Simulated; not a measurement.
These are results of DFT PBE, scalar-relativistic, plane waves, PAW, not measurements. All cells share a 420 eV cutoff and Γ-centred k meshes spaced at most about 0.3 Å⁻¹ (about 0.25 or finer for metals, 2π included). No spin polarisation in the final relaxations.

Each of these unrelaxed guesses is relaxed in cell and atoms within its symmetry. A guess keeps its type if space group and coordination stay and the shape of the cell changes little (axis ratios within about 15 %, angles within 6°); the volume may change.

1. Si2B2W

```
Si B W
1.0
     3.58983    0.00000    0.00000
     0.00000    3.58983    0.00000
     0.00000    0.00000    4.22408
Si B W
2 2 1
Cartesian
  1.7949 1.7949 1.3309
  0.0000 0.0000 0.6019
  1.7949 0.0000 3.7800
  0.0000 1.7949 3.7800
  0.0000 0.0000 2.9151
```

2. LiSc5

```
Li Sc
1.0
     0.00000    3.75960    3.75960
     3.75960    0.00000    3.75960
     3.75960    3.75960    0.00000
Li Sc
1 5
Direct
  0.50000 0.50000 0.50000
  0.37197 0.87601 0.87601
  0.87601 0.87601 0.87601
  0.25000 0.25000 0.25000
  0.87601 0.87601 0.37197
  0.87601 0.37197 0.87601
```

3. LiAl4As4

```
Li Al As
1.0
     4.33620    0.00000    0.00000
     0.00000    8.67240    0.00000
     0.00000    0.00000    5.40569
Li Al As
1 4 4
Cartesian
  1.0840 4.3362 3.3613
  2.1681 4.3362 1.3271
  2.1681 0.0000 1.3271
  0.0000 6.5043 1.3271
  0.0000 2.1681 1.3271
  2.1681 6.5043 2.6542
  2.1681 2.1681 2.6542
  0.0000 4.3362 0.0000
  0.0000 0.0000 0.0000
```

Q: Which guesses survive the relaxation?

A: Guess 2 keeps its type.

```json
{"guess": "1", "kept": "no", "start group": "P4mm", "end group": "P4mm", "V start (Å³/atom)": "10.9", "V end": "11.5", "b/a and c/a, end over start": "1.00, 1.68", "nearest neighbours start": "B 4, Si 5/8, W 5", "nearest neighbours end": "B 8, Si 4/8, W 8"}
{"guess": "2", "kept": "yes", "start group": "F-43m", "end group": "F-43m", "V start (Å³/atom)": "17.7", "V end": "25.8", "b/a and c/a, end over start": "1.00, 1.00", "nearest neighbours start": "Li 16, Sc 6/16", "nearest neighbours end": "Li 16, Sc 6/16"}
{"guess": "3", "kept": "no", "start group": "Pm", "end group": "Pmm2", "V start (Å³/atom)": "22.6", "V end": "24.8", "b/a and c/a, end over start": "-", "nearest neighbours start": "Al 4/5, As 4/5, Li 4", "nearest neighbours end": "Al 4, As 4/5/6, Li 5"}
```

Neighbours count within 15 % of an atom's shortest distance; end groups are read at 0.02 Å (0.05 Å in metals).

Spin–orbit coupling, which can matter for W, is left out. In LiAl4As4 Pmm2 an odd number of electrons in the primitive cell allows no gap without spin; a larger cell or a magnetic state could open one. A magnetic state wasn't ruled out in cells without spin, among them LiAl4As4 Pmm2. Cells relaxed within their symmetry can be saddle points.

In counts of neighbours, a slash parts the counts of unlike sites.

Run times: 3 of the runs behind this (PBE cell relaxation; inputs of 5 to 9 atoms) needed 75 s to 47 min of wall time each, on one thread of Arm Neoverse N1. Launch command: `dft run input.yaml --threads 1 --pin off --max-ram 2560MiB --backend cpu --events-out ev --progress --plain --runs-dir out`. The hosts were shared, and the program was a development build.
